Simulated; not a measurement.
Method: DFT PBE, scalar-relativistic, plane waves, PAW. All cells share a 420 eV cutoff and Γ-centred k meshes spaced at most about 0.3 Å⁻¹ (about 0.25 or finer for metals, 2π included). No spin polarisation.

Energies over the elements count from the elements' standard structures at the same level (F₂ as a molecule), with no fitted energy shifts.

All energies are static (0 K, no zero-point motion). The comparison covers the computed candidates alone. These runs have no spin–orbit coupling, which can matter for Hf. The cell is a metal run without spin; a magnetic state may lie lower.

A search for Hf₆F gave 4 distinct relaxed structures. Coordination counts Hf atoms around F (those within 1.25 times the shortest such distance or 1.15 times the sum of covalent radii). Cells relaxed within their symmetry can be saddle points.

Problem. Which structure of Hf₆F came out lowest?

Solution. The one with space group P-31m (No. 162), reached from: a cell proposed by chemical analogy. It has a = 5.620 Å, c = 5.180 Å, 20.2 Å³/atom, no gap on the mesh. Around Hf lie 1 F at 2.37 Å and 12 Hf at 3.02–3.35 Å; around F lie 6 Hf at 2.37 Å. Its energy over the elements is −0.50 eV/atom. Whether it is stable depends on the other phases of the system, which aren't compared here. An observed structure of this formula, if there is one, may be missing.

```
Hf F
1.0
     5.62046    0.00000    0.00000
    -2.81023    4.86746    0.00000
     0.00000    0.00000    5.18018
Hf F
6 1
Direct
  0.34391 0.34391 0.73677
  0.65609 0.65609 0.26323
  0.34391 0.00000 0.26323
  0.00000 0.65609 0.73677
  0.00000 0.34391 0.26323
  0.65609 0.00000 0.73677
  0.00000 0.00000 0.00000
```

Problem. How much higher is the P-31c structure with 20.2 Å³/atom and coordination F 6 (reached from: a cell proposed by chemical analogy)?

Solution. 13 meV/atom. It has no gap on its mesh.

Problem. How much higher is the P-3m1 structure with 20.4 Å³/atom and coordination F 6 (reached from: a cell proposed by chemical analogy)?

Solution. 82 meV/atom. It has no gap on its mesh.

Some types were kept out of the candidates beforehand, so the set may lack a known form.
